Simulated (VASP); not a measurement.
# C₄H₈: relaxation of the atoms

C₄H₈, molecule in box, 12 atoms in the cell. PBE; PAW potentials C, H (PBE set).

## Input

INCAR:
```
GGA = PE
PREC = Accurate
ENCUT = 500
EDIFF = 1E-6
ISMEAR = 0
SIGMA = 0.02
LREAL = F
LASPH = T
ALGO = Normal
NELM = 100
IBRION = 2
NSW = 80
EDIFFG = -0.01
ISIF = 2
NCORE = 2
LWAVE = F
LCHARG = F
```

KPOINTS:
```
k-points
0
Gamma
  1 1 1
```

POSCAR:
```
H2C
1.0
   12.0000000000      0.0000000000      0.0000000000
    0.0000000000     12.0000000000      0.0000000000
    0.0000000000      0.0000000000     11.0000000000
C H
4 8
Direct
    0.4778610000      0.5806220000      0.5163670000
    0.5839350000      0.5247870000      0.4840010000
    0.5221740000      0.4147320000      0.5140340000
    0.4206570000      0.4748350000      0.4837520000
    0.4667670000      0.6077720000      0.6095030000
    0.4523390000      0.6570360000      0.4580820000
    0.6104810000      0.5324300000      0.3886230000
    0.6588090000      0.5479200000      0.5405650000
    0.5467060000      0.3446680000      0.4620340000
    0.5323140000      0.3907090000      0.6132430000
    0.3896380000      0.4667510000      0.3901840000
    0.3447340000      0.4531420000      0.5427020000
```

Commands:
```
cat potpaw_PBE.64/C/POTCAR potpaw_PBE.64/H/POTCAR > POTCAR
mpirun -np 4 vasp_gam > vasp.out
```

## Result

- Ionic steps: 60
- SCF steps in all: 311

Ionic steps:

| Step | Energy (eV) | Largest force (eV/A) | SCF steps |
|---|---|---|---|
| 1 | -64.44528 | 5.0631 | 24 |
| 2 | -60.67398 | 19.0595 | 19 |
| 3 | -64.92850 | 1.0914 | 16 |
| 4 | -64.92957 | 1.1108 | 5 |
| 5 | -64.96844 | 1.5975 | 13 |
| 6 | -64.98101 | 0.9717 | 12 |
| 7 | -64.99770 | 0.7547 | 15 |
| 8 | -65.00505 | 0.2653 | 12 |
| 9 | -65.00816 | 0.2052 | 6 |
| 10 | -65.00861 | 0.1431 | 5 |
| 51 | -65.01299 | 0.0404 | 4 |
| 52 | -65.01307 | 0.0238 | 4 |
| 53 | -65.01309 | 0.0356 | 3 |
| 54 | -65.01316 | 0.0159 | 4 |
| 55 | -65.01318 | 0.0271 | 3 |
| 56 | -65.01321 | 0.0132 | 3 |
| 57 | -65.01321 | 0.0185 | 2 |
| 58 | -65.01323 | 0.0113 | 3 |
| 59 | -65.01323 | 0.0115 | 2 |
| 60 | -65.01324 | 0.0062 | 3 |

VASP 6.6.1 took 517 s on 4 cores (Intel Xeon Platinum 8488C (Sapphire Rapids)), a shared host.
